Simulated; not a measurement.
# Calculated quadrupolar parameters for SnO at a changed volume

The cell is an entry of the Crystallography Open Database (COD), relaxed with PBE at fixed cell and then changed (volume scaled by 0.98, ions relaxed).

```cif
data_SnO
_symmetry_space_group_name_H-M 'Cmme'
_symmetry_Int_Tables_number 67
_cell_length_a 4.9664
_cell_length_b 5.6816
_cell_length_c 5.5227
_cell_angle_alpha 90.000
_cell_angle_beta 90.000
_cell_angle_gamma 90.000
loop_
_atom_site_label
_atom_site_type_symbol
_atom_site_symmetry_multiplicity
_atom_site_Wyckoff_symbol
_atom_site_fract_x
_atom_site_fract_y
_atom_site_fract_z
Sn Sn 4 g 0.0000 0.7500 0.2174
O O 4 a 0.7500 0.5000 0.0000
```

One atom of each set is listed; the run and its k-mesh use a cell of 8 atoms with edges of 3.77, 3.77, 11.05 Å.

Method: Kohn–Sham DFT, PBE, plane waves and PAW, scalar-relativistic, 420 eV cutoff, Γ-centred 8×8×3 k-points, Fermi–Dirac smearing 0.02 eV.

Conventions: |V_zz| ≥ |V_yy| ≥ |V_xx|, η = (V_xx − V_yy)/V_zz, C_Q = eQV_zz/h.

O-17: I = 5/2, Q = -25.58 mb. Quadrupole moments are those of Pyykkö's year-2017 table.

**Question.** Give the quadrupolar parameters of the distinct sites.

**Answer.** 

| site | atoms | first shell | V_zz (10²¹ V/m²) | η | C_Q (MHz) |
| --- | --- | --- | --- | --- | --- |
| Sn | 4 | 4 O at 2.24 Å | -18.96 | 0.29 | – |
| O | 4 | 4 Sn at 2.24 Å | -5.24 | 0.30 | 3.24 |

At Sn V_zz points towards the open side of its shell (within 1°).

Sn has no stable isotope with a ground-state quadrupole moment in the table, so no C_Q is given.

Without spin–orbit coupling (the program notes it for Sn) the gradients can shift by some per cent, and by up to a factor of two, as the program warns. The database positions were far from equilibrium, so the relaxed structure may not be the compound's real one.

Timing: the run behind this (8 atoms in its input) took 50 s of wall time on one thread of Intel Xeon 6975P-C (Granite Rapids), with a peak memory of 0.59 GiB. Launch command: `dft run input.yaml --threads 1 --pin off --max-ram 3072MiB --backend cpu --events-out ev --progress --plain --runs-dir out`. The host was shared, so the time is rough. The program was a development build.
